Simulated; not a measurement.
## Calculated ¹⁴N nuclear quadrupole resonance for TaNO under strain

Cell: a COD entry, relaxed with PBE at fixed cell and then changed (z compressed by 1 %, ions relaxed).

```xyz
12
Lattice="4.9900 0.0000 0.0000 0.0000 5.0500 0.0000 -0.8851 0.0000 5.0729" Properties=species:S:1:pos:R:3 pbc="T T T"
Ta    1.2752    0.2305    1.0934
Ta    3.2723    2.7555    1.4430
Ta    2.8297    4.8195    3.9794
Ta    0.8326    2.2945    3.6299
N     1.7812    3.8168    2.4395
N     2.7663    1.2918    0.0969
N     2.3237    1.2332    2.6334
N     1.3386    3.7582    4.9760
O     0.0101    1.6584    1.7434
O     4.5374    4.1834    0.7930
O     4.0949    3.3916    3.3295
O    -0.4325    0.8666    4.2798
```

Atoms are numbered from 1 in the order listed; like atoms form one site, named after its first atom.

Level of theory: DFT, PBE, plane waves and PAW, scalar-relativistic, 420 eV cutoff, Γ-centred 6×6×6 k-points, Fermi–Dirac smearing 0.02 eV.

¹⁴N: I = 1, Q = 20.44 mb (year-2017 value). Static lattice, zero field.

(1) The simulated lines lie at 0.169, 0.333, 0.502 MHz. What are |C_Q|, η and |V_zz| at N?

Answers

(1) For I = 1 the lines are ν± = (3/4)|C_Q|(1 ± η/3) and ν₀ = |C_Q|η/2. Here |C_Q| = 0.557 MHz, η = 0.61 and |V_zz| = 1.13 × 10²¹ V/m². The calculation gives V_zz positive; the lines don't show the sign. The site has 4 Ta at 2.05–2.15 Å.

Without spin–orbit coupling the gradients at and beside Ta can be off by some per cent, at some sites by more. At this changed cell the PBE pressure is 6 GPa.

Run time: the run behind this (12 atoms in its input) took 48 s of wall time on 4 threads of Intel Xeon Platinum 8259CL (Skylake/Cascade Lake), with a peak memory of 0.96 GiB. Command: `dft run input.yaml --threads 4 --pin off --max-ram 8192MiB --backend cpu --events-out ev --progress --plain --runs-dir out`. The host was shared, so the time is rough. The program was a development build.
